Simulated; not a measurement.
# Calculated 33S NMR of the central transition for Sn2S3

Cell: a COD entry, ions relaxed with PBE at fixed cell.

Space group Pnma (No. 62); a = 8.8780, b = 3.7510, c = 14.0200 Å.

```csv
site,Wyckoff,site symmetry,x,y,z
Sn1,4c,.m.,0.1662,0.2500,0.0521
Sn5,4c,.m.,0.4896,0.7500,0.1694
S9,4c,.m.,0.9809,0.7500,0.1081
S13,4c,.m.,0.3423,0.7500,0.9940
S17,4c,.m.,0.2890,0.2500,0.2141
```

One atom of each set is listed.

The numbers come from a DFT calculation (r2SCAN, plane waves and PAW (field gradients read without the response of the frozen cores, which leaves them typically 4 to 6 % off), scalar-relativistic, 500 eV cutoff, Γ-centred 4×8×3 k-points, Fermi–Dirac smearing 0.05 eV).

33S has I = 3/2 and Q = -69.40 mb (Pyykkö 2018); at 21.1 T its Larmor frequency is ν₀ = 69.0 MHz. Only the quadrupole interaction is simulated: positions count from each site's isotropic chemical shift, and shift anisotropy, dipolar and J coupling are left out.

Question: Give C_Q, η, the quadrupolar product P_Q = |C_Q|(1 + η²/3)^½, the second-order isotropic shift and the breadth of the pattern (static powder) for each S site.

Answer: 

```csv
site,first shell,C_Q (MHz),η,P_Q (MHz),δ_QIS (ppm),breadth (kHz)
S9,4 Sn at 2.60–3.12 Å,6.54,0.27,6.62,-230,99.7
S13,3 Sn at 2.57–2.79 Å; also 2 Sn at 3.32 Å,9.12,0.95,10.4,-569,294
S17,3 Sn at 2.52–2.66 Å,-8.71,0.09,8.72,-399,154
```

δ_QIS = −(ν_Q²/30ν₀²)[I(I+1) − 3/4](1 + η²/3) × 10⁶ ppm with ν_Q = 3|C_Q|/[2I(2I−1)]; it falls as 1/B₀² in ppm, and the breadth as 1/B₀ in kHz.

The largest force is 0.3 eV/Å, so the atoms aren't at the calculated equilibrium and relaxing them would move these values. Without spin–orbit coupling (the program notes it for Sn) the gradients can shift by some per cent, and by up to a factor of two, as the program warns.

The run behind this (20 atoms in its input) took 4.9 min (wall time) on one thread of Intel Xeon Platinum 8259CL (Skylake/Cascade Lake), with a peak memory of 2.3 GiB. The command was `dft run input.yaml --threads 1 --pin off --max-ram 3072MiB --backend cpu --events-out ev --progress --plain --runs-dir out`. The host was shared, so the time is rough. The program was a development build.
